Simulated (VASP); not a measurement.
# Nb: relaxation of the cell

Nb, Im-3m (no. 229), 1 atom in the cell. LDA; PAW potentials Nb_sv (LDA set).

What the run is for: cell; Relaxation passes: 3.

## Input

INCAR.step1:
```
GGA      = CA             # functional
ISMEAR   = 2              # smearing method
SIGMA    = 0.05           # smearing width, eV
LWAVE    = F              # write WAVECAR
LCHARG   = F              # write CHGCAR
NSW      = 80             # ionic steps
PREC     = Accurate       # precision mode
LASPH    = T              # aspherical terms in the spheres
LREAL    = F              # projectors in reciprocal space
ALGO     = Normal         # electronic algorithm
EDIFF    = 1E-7           # SCF threshold, eV
NELM     = 120            # most SCF steps
GGA_COMPAT= F            
IBRION   = 2              # ionic algorithm
ISIF     = 3              # what is computed and relaxed
EDIFFG   = -0.002         # ionic threshold
NELMIN   = 4            
ENCUT    = 780            # plane-wave cutoff, eV
KPAR     = 2            
POTIM    = 0.5            # step
```

INCAR.step4, as INCAR.step1 but for:
```
- NSW = 80
- IBRION = 2
- ISIF = 3
- EDIFFG = -0.002
- NELMIN = 4
- POTIM = 0.5
+ ISIF = 2
```

KPOINTS:
```
Automatic mesh
0
Gamma
  15 15 15
  0 0 0
```

POSCAR.step1:
```
Nb
1.0
   -1.6639500000      1.6639500000      1.6639500000
    1.6639500000     -1.6639500000      1.6639500000
    1.6639500000      1.6639500000     -1.6639500000
Nb
1
Direct
    0.0000000000      0.0000000000      0.0000000000
```

Commands (each step's output is kept before the next begins):
```
cat potpaw_LDA.64/Nb_sv/POTCAR > POTCAR
cp INCAR.step1 INCAR
cp POSCAR.step1 POSCAR
mpirun -np 2 vasp_std > vasp.out
cp CONTCAR POSCAR
mpirun -np 2 vasp_std > vasp.out
cp CONTCAR POSCAR
mpirun -np 2 vasp_std > vasp.out
cp CONTCAR POSCAR
cp INCAR.step4 INCAR
mpirun -np 2 vasp_std > vasp.out
```

## Result

- Volume (A^3): 17.174
- Pressure left (GPa): 0.02
- Ionic steps: 17
- SCF steps in all: 138

Ionic steps, the passes one after another, each with its plane waves set up anew:

| Step | Energy (eV) | Volume (A^3/atom) | Pressure (GPa) | SCF steps |
|---|---|---|---|---|
| 1 | -11.20174 | 18.4281 | -12.27 | 12 |
| 2 | -11.03856 | 14.9141 | 33.67 | 11 |
| 3 | -11.25246 | 17.2182 | -0.50 | 11 |
| 4 | -11.25253 | 17.1776 | -0.05 | 7 |
| 5 | -11.25251 | 17.1532 | 0.23 | 7 |
| 6 | -11.25249 | 17.2065 | -0.37 | 7 |
| 7 | -11.25253 | 17.1734 | -0.00 | 7 |
| 8 | -11.25233 | 17.1734 | 0.03 | 12 |
| 9 | -11.25233 | 17.1827 | -0.11 | 6 |
| 10 | -11.25233 | 17.1747 | -0.02 | 6 |
| 11 | -11.25233 | 17.1742 | -0.02 | 4 |
| 12 | -11.25233 | 17.1742 | 0.03 | 12 |
| 13 | -11.25233 | 17.1810 | -0.09 | 6 |
| 14 | -11.25233 | 17.1750 | -0.02 | 6 |
| 15 | -11.25233 | 17.1746 | -0.02 | 4 |
| 16 | -11.25233 | 17.1744 | -0.02 | 4 |
| 17 | -11.25233 | 17.1743 | -0.02 | 4 |

The volume after each pass is 17.1734, 17.1742, 17.1743 A^3/atom.

VASP 6.6.1 took 276 s on 2 cores (AMD EPYC 7R43 (Zen 3)), a shared host.
